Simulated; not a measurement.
# CO on a two-dimensional sheet of BN of the honeycomb type: a probe moved over the surface at fixed height, part 4 of 4

How does the energy of CO on a two-dimensional sheet of BN of the honeycomb type (8 atoms of substrate and one adsorbate in a 2 × 2 cell) change over two coordinates at once? A grid of runs gives the map.

DFT PBE+D3(BJ), scalar-relativistic, plane waves, PAW. Earlier steps stand in the parts before.

## Step 10: The run at (1/6, 2/6) of the map's two axes

input.yaml reads:

```yaml
crystal:
  lattice:
    - [5.016356561, -1.0e-10, 0.0]
    - [-2.5081782804, 4.3442922163, 0.0]
    - [0.0, 0.0, 18.55]
  atoms:
    - { symbol: B, position: [0.1666666667, 0.3333333333, 0.2156334232] }
    - { symbol: B, position: [0.1666666667, 0.8333333333, 0.2156334232] }
    - { symbol: B, position: [0.6666666667, 0.3333333333, 0.2156334232] }
    - { symbol: B, position: [0.6666666667, 0.8333333333, 0.2156334232] }
    - { symbol: "N", position: [0.3333333333, 0.1666666667, 0.2156334232] }
    - { symbol: "N", position: [0.3333333333, 0.6666666667, 0.2156334232] }
    - { symbol: "N", position: [0.8333333333, 0.1666666667, 0.2156334232] }
    - { symbol: "N", position: [0.8333333333, 0.6666666667, 0.2156334232] }
    - { symbol: O, position: [0.25, 0.5, 0.371967655] }
    - { symbol: C, position: [0.25, 0.5, 0.4339622642] }
basis:
  ecutwfc: 420
kpoints:
  mp_grid: { grid: [6, 6, 1] }
hamiltonian:
  xc: pbe
  pseudopotentials: { kind: paw, paw: { folder: soft_1 } }
  dispersion: d3bj
scf:
  occupations: { method: gaussian, width: 0.05 }
output:
  forces: true
  eigenvalues: true
efield:
  axis: 3
  dipole_correction: true
  ramp_width: 0.04
```

Run with:

```bash
dft run input.yaml --threads 1 --pin off --max-ram 3072MiB --backend cpu --events-out ev --progress --plain --runs-dir out
```

The program printed:

```text
Warning: RAYON_NUM_THREADS=1 ignored (pool sized by the plan → 1); use --threads N
Engine: dft, aarch64-unknown-linux-gnu
Pseudopotentials: kind: paw
Pseudopotential: B, paw, valence charge 3, recommended cutoff 420 eV (normal), <dir>
Pseudopotential: N, paw, valence charge 5, recommended cutoff 420 eV (normal), <dir>
Pseudopotential: O, paw, valence charge 6, recommended cutoff 420 eV (normal), <dir>
Pseudopotential: C, paw, valence charge 4, recommended cutoff 420 eV (normal), <dir>
Functional definition: PBE
  parameter kappa = 0.804
  parameter beta = 0.06672455060314922
  exchange = pbe_x(kappa = kappa, mu = beta*pi^2/3)
  correlation = pbe_c(beta = beta)
Crystal: 10 atoms, lattice volume = 404.251 Å³
Basis set: ecut = 420 eV, 7939 PW (Γ), exchange–correlation on 72×72×250 points (8 copies of the dense FFT grid, shifted against one another)
Bands: 31, of which v1, the nominal top of the filled ones, is band 21 counted from 1 (20 counted from 0)
Symmetry: 2 space group operations
Space group: Cm (ITA 8), of the structure as read, at distance tolerance 7.4e-5 Å
k-points: 13 of 36 (time reversal used)
Non-local potential: B, projectors of the file, l = 0: 2, l = 1: 2, l = 2: 1
Non-local potential: N, projectors of the file, l = 0: 2, l = 1: 2, l = 2: 1
Non-local potential: O, projectors of the file, l = 0: 2, l = 1: 2, l = 2: 1
Non-local potential: C, projectors of the file, l = 0: 2, l = 1: 2, l = 2: 1
PAW form: soft (Blöchl's): semilocal exchange-correlation on the pseudo side does not see the compensation charge
PAW one-centre angular grid: B, 110 points (default); XC on 64 Gauss nodes
PAW one-centre angular grid: N, 110 points (default); XC on 64 Gauss nodes
PAW one-centre angular grid: O, 110 points (default); XC on 64 Gauss nodes
PAW one-centre angular grid: C, 110 points (default); XC on 64 Gauss nodes
Initial wavefunctions: pseudopotential atomic-orbital guess
Functional: x = pbe(κ = 0.804, μ = 0.2195149727645171), c = pbe(β = 0.06672455060314922)
SCF iter   1: F=—  HF=-2995.168835 eV  |F-HF|=—  |Δ(HF+E_count)|=         —  Δρ=7.66e-2  dr2=2.32e1  ethr=3.10e-3  p=0.000 e·Å  D=7.03e-7 V/Å  ΔV_dip=-0.00 eV  dr2_dipole=6.16e-3  V_vac-E_F(+/−)=7.76/7.77 eV  ⟨swp⟩=8.0  Hψ=2232  notcnv=0
efield: sawtooth ramp at fractional position 0.8048 (placed from the atoms, in the widest stretch of the axis that holds none; the zero of the levels goes with the place), width 0.0400; the density the first Hamiltonian is built on has a dipole p = 0.000 e·Å; the dipole correction subtracts the counter field D = 7.03e-7 V/Å, which shifts the + side's vacuum level by -0.00 eV against the − side's; the planar-averaged density in the ramp window peaks in size at 2.0e-6 e/Å³
preconditioner: auto → Resta (q_TF=auto, 1.871 Å⁻¹)  ε∞=1.6  [insulator: Δε(μ)=5.762 eV  Ē_g=15.507 eV  σ=0.050 eV  W_gap=1.00  n_scr=52 (ndim 8)  ℏωp=11.7 eV  f_vac=0.652  D(μ)=0.00/eV (n_scr^D=0)  ε∞_Penn≈1.6  vacuum switching on, ρ_ref=1.7e-2 e/Å³]
SCF iter   2: F=—  HF=-2987.922329 eV  |F-HF|=—  |Δ(HF+E_count)|=    7.25e0  Δρ=3.46e-2  dr2=3.10e0  ethr=3.10e-3  p=0.058 e·Å  D=2.60e-2 V/Å  ΔV_dip=-0.48 eV  dr2_dipole=2.44e-2  V_vac-E_F(+/−)=4.53/5.01 eV  ⟨swp⟩=3.2  Hψ=1152  notcnv=0  defer=51
SCF iter   3: F=—  HF=-2987.278118 eV  |F-HF|=—  |Δ(HF+E_count)|=   6.44e-1  Δρ=1.73e-2  dr2=1.08e0  ethr=3.10e-3  p=-0.072 e·Å  D=-3.22e-2 V/Å  ΔV_dip=0.60 eV  dr2_dipole=1.41e-2  V_vac-E_F(+/−)=5.12/4.52 eV  ⟨swp⟩=2.7  Hψ=889  notcnv=0  defer=55
SCF iter   4: F=—  HF=-2987.109381 eV  |F-HF|=—  |Δ(HF+E_count)|=   1.69e-1  Δρ=1.03e-2  dr2=3.91e-1  ethr=2.58e-3  p=0.013 e·Å  D=5.72e-3 V/Å  ΔV_dip=-0.11 eV  dr2_dipole=6.72e-3  V_vac-E_F(+/−)=4.39/4.50 eV  ⟨swp⟩=3.5  Hψ=913  notcnv=0  defer=42
SCF iter   5: F=—  HF=-2987.031802 eV  |F-HF|=—  |Δ(HF+E_count)|=   7.76e-2  Δρ=2.17e-3  dr2=1.12e-2  ethr=9.30e-4  p=-0.021 e·Å  D=-9.23e-3 V/Å  ΔV_dip=0.17 eV  dr2_dipole=8.23e-5  V_vac-E_F(+/−)=4.43/4.25 eV  ⟨swp⟩=2.5  Hψ=800  notcnv=0  defer=42
SCF iter   6: F=—  HF=-2987.032492 eV  |F-HF|=—  |Δ(HF+E_count)|=   6.91e-4  Δρ=4.36e-4  dr2=5.92e-4  ethr=2.67e-5  p=-0.023 e·Å  D=-1.03e-2 V/Å  ΔV_dip=0.19 eV  dr2_dipole=7.99e-6  V_vac-E_F(+/−)=4.41/4.22 eV  ⟨swp⟩=2.7  Hψ=650  notcnv=0  defer=42
SCF iter   7: F=—  HF=-2987.032561 eV  |F-HF|=—  |Δ(HF+E_count)|=   6.85e-5  Δρ=3.25e-5  dr2=3.22e-6  ethr=1.41e-6  p=-0.025 e·Å  D=-1.10e-2 V/Å  ΔV_dip=0.20 eV  dr2_dipole=1.41e-8  V_vac-E_F(+/−)=4.41/4.21 eV  ⟨swp⟩=2.3  Hψ=578  notcnv=0  defer=42
SCF iter   8: F=—  HF=-2987.032310 eV  |F-HF|=—  |Δ(HF+E_count)|=   2.51e-4  Δρ=9.93e-6  dr2=3.79e-7  ethr=7.67e-9  p=-0.024 e·Å  D=-1.09e-2 V/Å  ΔV_dip=0.20 eV  dr2_dipole=1.73e-8  V_vac-E_F(+/−)=4.41/4.21 eV  ⟨swp⟩=2.0  Hψ=613  notcnv=0  defer=42
SCF iter   9: F=-2987.032310 eV  HF=-2987.032310 eV  |F-HF|=2.73e-8  |Δ(HF+E_count)|=   1.17e-7  Δρ=2.64e-6  dr2=3.98e-8  ethr=2.38e-10  p=-0.025 e·Å  D=-1.10e-2 V/Å  ΔV_dip=0.20 eV  dr2_dipole=5.80e-10  V_vac-E_F(+/−)=4.41/4.21 eV  ⟨swp⟩=18.6  Hψ=3134  notcnv=0
SCF 1 converged in 9 iterations: F = -2987.032310 eV  dr2 = 3.98e-8
SCF converged after 9 iterations
Free energy (F): -2987.032310 eV
Harris-Foulkes:  -2987.032310 eV  (|F-HF|=2.73e-8)
Internal energy: -2987.032310 eV  (E = F + TS)
E sigma→0 (E₀):  -2987.032310 eV
Fermi energy:    -1.837475 eV
Dipole field:    D = -0.010962 V/Å  (p = -0.024490 e·Å, saw-weighted, corrected)
Work function:   Φ+ = 4.4141 eV   Φ− = 4.2108 eV
Levels:          The Fermi level and band energies are counted from a zero that moves with the ramp; work functions are not
--- Per-component energies (eV) ---
  E_band       = -467.396942
  E_kinetic    = 967.472261
  E_local      = -14714.301411  (includes V_loc(G=0)·N_el)
  E_nonlocal   = 251.201373
  E_hartree    = 6884.790867
  E_xc         = -481.149545
  E_vxc        = -595.491980  (∫ρ·V_xc dr)
  E_paw        = -1090.018514  (= ΣΔE_a)
  E_vpaw       = -145.299763  (= ΣTr[D̂ρ^β])
  E_aug_tail   = 0.004449  (compensation charges beyond the density's cutoff)
  E_efield     = 0.000134  (sawtooth field / dipole correction)
  E_vefield    = -0.563728  (∫n·V_field dr)
  E_ewald      = 5195.712458
  E_disp       = -0.744384  (pairwise vdW)
  E_smearing   = -0.000000  (= −TS)
  E_closure    = -0.000000  (closes the sum)
  Σ components = -2987.032310   (vs F -2987.032310, Δ=0.00e0)
--- Forces (eV/Å), atoms counted from 1 ---
  atom   1  B      0.00000000     0.03959996    -0.04401727
  atom   2  B      0.05448430    -0.02396926    -0.02603941
  atom   3  B     -0.00000000    -0.00562940    -0.00353727
  atom   4  B     -0.05448430    -0.02396926    -0.02603941
  atom   5  N     -0.00611585     0.00478136     0.01852709
  atom   6  N      0.00000000     0.03424118    -0.14401159
  atom   7  N      0.00611585     0.00478136     0.01852709
  atom   8  N     -0.00000000    -0.00075419     0.03718261
  atom   9  O     -0.00000000    -0.03629767     1.70725332
  atom  10  C      0.00000000     0.00722294    -1.53829033
  max |Σ_I F_I| component: 4.45e-4 eV/Å
--- Band table (eV; the first three rows and the last of 13) ---
  k-point 0: bands = ["-26.8249", "-21.0893", "-18.0283", "-18.0248", "-18.0036", "-12.3469", "-12.3268", "-12.3164", "-11.9563", "-9.4384", "-9.4367", "-8.6476", "-7.5856", "-7.5787", "-7.5775", "-6.8968", "-4.7935", "-4.7935", "-4.3643", "-4.3639", "-4.3225", "0.1553", "0.1652", "1.2212", "1.3254", "1.3675", "1.4582", "2.0146", "2.3618", "3.3241", "3.9763"]
  k-point 1: bands = ["-26.8246", "-20.9562", "-18.3826", "-18.0560", "-18.0441", "-12.1311", "-12.0855", "-11.9644", "-11.7139", "-9.4543", "-9.4399", "-8.4708", "-7.9360", "-7.9318", "-7.4387", "-6.8774", "-5.3517", "-5.0506", "-4.9104", "-4.4199", "-4.3861", "0.0518", "0.1465", "1.4774", "1.5729", "1.6098", "2.0727", "2.2805", "2.5899", "3.5418", "4.2231"]
  k-point 2: bands = ["-26.8241", "-20.5642", "-19.1546", "-18.1158", "-18.1046", "-11.9878", "-11.4937", "-11.4932", "-10.3131", "-9.4836", "-9.4466", "-8.7546", "-8.7481", "-7.9525", "-7.0288", "-6.8487", "-6.7535", "-6.0083", "-5.6772", "-4.5251", "-4.4911", "-0.1406", "0.1229", "1.9942", "2.0193", "2.1962", "2.8805", "3.2509", "3.6011", "4.1775", "4.4424"]
  k-point 12: bands = ["-26.8238", "-20.1846", "-19.4731", "-18.8334", "-17.6343", "-11.9861", "-11.5417", "-10.3107", "-9.9270", "-9.5051", "-9.4602", "-9.4440", "-8.2312", "-7.7515", "-7.4536", "-7.0948", "-6.8378", "-6.4268", "-6.3480", "-5.5624", "-3.7721", "-0.1717", "0.0481", "1.4481", "2.7538", "3.3051", "3.4204", "3.8933", "3.9511", "4.0830", "4.7677"]
```

Wall time 15 s (1 thread of Arm Neoverse V2, shared host); peak memory 0.5 GiB.

Read from this run: gap on the mesh 3.23 eV; ionisation potential 6.03 eV (top face), 5.82 eV (bottom face); electron affinity 2.80 eV (top face), 2.60 eV (bottom face); dipole along +c -0.024 e·Å per cell.

## Step 11: Grid point (2/6, 1/6) of the map's two axes

input.yaml, as its differences from that of step 10:

```diff
@@ -14,4 +14,4 @@
     - { symbol: "N", position: [0.8333333333, 0.6666666667, 0.2156334232] }
-    - { symbol: O, position: [0.25, 0.5, 0.371967655] }
-    - { symbol: C, position: [0.25, 0.5, 0.4339622642] }
+    - { symbol: O, position: [0.3333333333, 0.4166666667, 0.371967655] }
+    - { symbol: C, position: [0.3333333333, 0.4166666667, 0.4339622642] }
 basis:
```

Run with:

```bash
dft run input.yaml --threads 1 --pin off --max-ram 3072MiB --backend cpu --events-out ev --progress --plain --runs-dir out
```

The program printed:

```text
[... 40 lines left out ...]
SCF 1 converged in 9 iterations: F = -2987.043768 eV  dr2 = 8.07e-8
SCF converged after 9 iterations
Free energy (F): -2987.043768 eV
Harris-Foulkes:  -2987.043768 eV  (|F-HF|=6.07e-8)
Internal energy: -2987.043768 eV  (E = F + TS)
E sigma→0 (E₀):  -2987.043768 eV
Fermi energy:    -1.839043 eV
Dipole field:    D = -0.011568 V/Å  (p = -0.025844 e·Å, saw-weighted, corrected)
Work function:   Φ+ = 4.4207 eV   Φ− = 4.2062 eV
Levels:          The Fermi level and band energies are counted from a zero that moves with the ramp; work functions are not
--- Per-component energies (eV) ---
  E_band       = -467.515923
  E_kinetic    = 967.427659
  E_local      = -14713.955669  (includes V_loc(G=0)·N_el)
  E_nonlocal   = 251.197597
  E_hartree    = 6884.589164
  E_xc         = -481.138375
  E_vxc        = -595.477015  (∫ρ·V_xc dr)
  E_paw        = -1090.016445  (= ΣΔE_a)
  E_vpaw       = -145.297174  (= ΣTr[D̂ρ^β])
  E_aug_tail   = 0.004446  (compensation charges beyond the density's cutoff)
  E_efield     = 0.000149  (sawtooth field / dipole correction)
  E_vefield    = -0.594892  (∫n·V_field dr)
  E_ewald      = 5195.592162
  E_disp       = -0.744457  (pairwise vdW)
  E_smearing   = -0.000000  (= −TS)
  E_closure    = 0.000000  (closes the sum)
  Σ components = -2987.043768   (vs F -2987.043768, Δ=0.00e0)
--- Forces (eV/Å), atoms counted from 1 ---
  atom   1  B      0.01890951     0.01091741    -0.03691902
  atom   2  B      0.02974157     0.01717130    -0.02430504
  atom   3  B     -0.02703593    -0.01329557    -0.01094035
  atom   4  B     -0.02503226    -0.01676602    -0.01094035
  atom   5  N      0.00538042    -0.01601353    -0.05035132
  atom   6  N     -0.01117791     0.01266635    -0.05035132
  atom   7  N      0.00677302     0.00391041     0.02603014
  atom   8  N     -0.00554913    -0.00320379     0.03036816
  atom   9  O      0.00950133     0.00548559     1.67021147
  atom  10  C     -0.00150924    -0.00087136    -1.54316308
  max |Σ_I F_I| component: 3.61e-4 eV/Å
--- Band table (eV; the first three rows and the last of 13) ---
  k-point 0: bands = ["-26.8211", "-21.0937", "-18.0320", "-18.0236", "-18.0146", "-12.3609", "-12.3281", "-12.3242", "-11.9433", "-9.4351", "-9.4332", "-8.6521", "-7.5880", "-7.5852", "-7.5826", "-6.8907", "-4.7984", "-4.7982", "-4.3695", "-4.3518", "-4.3517", "0.1587", "0.1964", "1.1880", "1.3165", "1.3637", "1.4655", "2.0212", "2.3662", "3.3244", "3.9769"]
  k-point 1: bands = ["-26.8208", "-20.9606", "-18.3869", "-18.0551", "-18.0542", "-12.1425", "-12.0934", "-11.9601", "-11.7089", "-9.4495", "-9.4379", "-8.4753", "-7.9386", "-7.9384", "-7.4435", "-6.8714", "-5.3563", "-5.0554", "-4.9148", "-4.4172", "-4.4062", "0.0647", "0.1578", "1.4485", "1.5695", "1.6224", "2.0645", "2.2863", "2.5942", "3.5420", "4.2235"]
  k-point 2: bands = ["-26.8203", "-20.5687", "-19.1590", "-18.1152", "-18.1143", "-11.9903", "-11.5017", "-11.4898", "-10.3158", "-9.4788", "-9.4452", "-8.7562", "-8.7554", "-7.9567", "-7.0337", "-6.8448", "-6.7558", "-6.0132", "-5.6820", "-4.5231", "-4.5092", "-0.1316", "0.1287", "1.9819", "2.0186", "2.1992", "2.8809", "3.2540", "3.5992", "4.1771", "4.4429"]
  k-point 12: bands = ["-26.8200", "-19.9528", "-19.9376", "-18.1518", "-18.1353", "-11.9866", "-11.0485", "-11.0194", "-9.5017", "-9.4464", "-9.3217", "-9.3154", "-8.5512", "-8.5390", "-7.1624", "-7.1300", "-6.7328", "-6.4173", "-6.4002", "-4.5729", "-4.5644", "-0.2207", "0.1253", "2.2545", "2.2591", "2.9741", "3.3542", "3.7253", "3.8629", "4.2704", "4.3834"]
```

It took 15 s on 1 thread of Arm Neoverse V2, shared host; peak memory 0.49 GiB.

This gives gap on the mesh 3.24 eV; ionisation potential 6.04 eV (top face), 5.83 eV (bottom face); electron affinity 2.80 eV (top face), 2.59 eV (bottom face); dipole along +c -0.026 e·Å per cell.

## Step 12: Point (1/6, 4/6) of the map's two axes

input.yaml, as its differences from that of step 11:

```diff
@@ -14,4 +14,4 @@
     - { symbol: "N", position: [0.8333333333, 0.6666666667, 0.2156334232] }
-    - { symbol: O, position: [0.3333333333, 0.4166666667, 0.371967655] }
-    - { symbol: C, position: [0.3333333333, 0.4166666667, 0.4339622642] }
+    - { symbol: O, position: [0.25, 0.6666666667, 0.371967655] }
+    - { symbol: C, position: [0.25, 0.6666666667, 0.4339622642] }
 basis:
```

Run with:

```bash
dft run input.yaml --threads 1 --pin off --max-ram 3072MiB --backend cpu --events-out ev --progress --plain --runs-dir out
```

The program printed, shortened:

```text
[...]
SCF converged after 10 iterations
Free energy (F): -2987.023605 eV
[...]
E sigma→0 (E₀):  -2987.023605 eV
Fermi energy:    -1.836296 eV
Dipole field:    D = -0.011091 V/Å  (p = -0.024779 e·Å, saw-weighted, corrected)
Work function:   Φ+ = 4.4146 eV   Φ− = 4.2089 eV
Levels:          The Fermi level and band energies are counted from a zero that moves with the ramp; work functions are not
[...]
  atom   2  B      0.05004613    -0.03120592    -0.04078888
  atom   3  B      0.00194444     0.00291731    -0.00074240
  atom   4  B     -0.06205707    -0.03856953    -0.03228163
  atom   5  N     -0.00006088    -0.00543217     0.03346222
  atom   6  N      0.02897123     0.00075380    -0.19128885
  atom   7  N      0.00302746     0.00351251     0.03527327
  atom   8  N      0.00784129     0.00249137     0.02877534
[...]
--- Band table (eV; the first three rows and the last of 20) ---
[...]
```

Wall time 25 s (1 thread of Arm Neoverse V2, shared host); peak memory 0.56 GiB.

From the log: gap on the mesh 3.23 eV; ionisation potential 6.03 eV (top face), 5.82 eV (bottom face); electron affinity 2.80 eV (top face), 2.60 eV (bottom face); dipole along +c -0.025 e·Å per cell.

## Step 13: Point (3/6, 2/6) of the map's two axes

input.yaml, as its differences from that of step 12:

```diff
@@ -14,4 +14,4 @@
     - { symbol: "N", position: [0.8333333333, 0.6666666667, 0.2156334232] }
-    - { symbol: O, position: [0.25, 0.6666666667, 0.371967655] }
-    - { symbol: C, position: [0.25, 0.6666666667, 0.4339622642] }
+    - { symbol: O, position: [0.4166666667, 0.5, 0.371967655] }
+    - { symbol: C, position: [0.4166666667, 0.5, 0.4339622642] }
 basis:
```

Run with:

```bash
dft run input.yaml --threads 1 --pin off --max-ram 3072MiB --backend cpu --events-out ev --progress --plain --runs-dir out
```

The program printed, shortened:

```text
[...]
SCF converged after 10 iterations
Free energy (F): -2987.046536 eV
[...]
E sigma→0 (E₀):  -2987.046536 eV
Fermi energy:    -1.839057 eV
Dipole field:    D = -0.012292 V/Å  (p = -0.027462 e·Å, saw-weighted, corrected)
Work function:   Φ+ = 4.4273 eV   Φ− = 4.1994 eV
Levels:          The Fermi level and band energies are counted from a zero that moves with the ramp; work functions are not
[...]
  atom   2  B      0.03041855    -0.00471522    -0.02503092
  atom   3  B     -0.01982399     0.00128127    -0.00636121
  atom   4  B     -0.02368163    -0.02470118    -0.01660525
  atom   5  N     -0.00177113    -0.00630100    -0.01499263
  atom   6  N     -0.02086049     0.01540361    -0.07316381
  atom   7  N      0.00384978     0.00138088     0.03169928
  atom   8  N     -0.00396441     0.00004609     0.01377842
[...]
--- Band table (eV; the first three rows and the last of 20) ---
[...]
```

Wall time 25 s (1 thread of Arm Neoverse V2, shared host); peak memory 0.56 GiB.

Read from this run: gap on the mesh 3.25 eV; ionisation potential 6.05 eV (top face), 5.82 eV (bottom face); electron affinity 2.80 eV (top face), 2.57 eV (bottom face); dipole along +c -0.027 e·Å per cell.

## Step 14: Energy over the grid

10 points were computed, 26 more follow by symmetry. Energies in meV, from the lowest computed point:

| position of O9 along the second surface vector, from above B1 ↓, position of O9 along the first surface vector, from above B1 → | 0/6 | 1/6 | 2/6 | 3/6 | 4/6 | 5/6 |
| --- | --- | --- | --- | --- | --- | --- |
| 5/6 | 10.2 | 18.9 | 27.6 | 27.6 | 18.9 | 10.2 |
| 4/6 | 14.2 | 27.6 | 34.4 | 27.6 | 14.2 | 7.5 |
| 3/6 | 16.1 | 27.6 | 27.6 | 16.1 | 4.7 | 4.7 |
| 2/6 | 14.2 | 18.9 | 14.2 | 4.7 | 0.0 | 4.7 |
| 1/6 | 10.2 | 10.2 | 7.5 | 4.7 | 4.7 | 7.5 |
| 0/6 | 8.2 | 10.2 | 14.2 | 16.1 | 14.2 | 10.2 |

Energy (meV) at eleven even steps along the easiest path on the interpolated surface, from (4/6, 2/6) of the map's two axes: 0.0, 3.4, 8.2, 8.8, 8.8, 8.9, 8.5, 6.9, 4.3, 1.5, 0.0.

## Step 15: Summary of results

This closing draws on all 4 parts.

| quantity | value |
| --- | --- |
| lowest point | a sixfold hollow (B–B–B–N–N–N), (4/6, 2/6) of the map's two axes |
| highest computed point | (2/6, 4/6) of the map's two axes, 34.4 meV above the lowest |
| time for all points | 2.8 min on 1 thread, shared host |
| step 3, run with hubbard.sites [{species: N, l: p, u_eff: -5.0}] (against step 2) | converged, 8 SCF cycles; not a sound result |

The lowest computed point is at a sixfold hollow (B–B–B–N–N–N), (4/6, 2/6) of the map's two axes. The highest computed point, the top site over a surface N atom, (2/6, 4/6) of the map's two axes, lies 34.4 meV above the lowest. On the interpolated surface the easiest way out of the lowest well to its copy in the next cell or period passes a barrier of about 8.9 meV. The host is rigid and the atom is kept to this plane, so wells and barriers of the map are not those of diffusion.
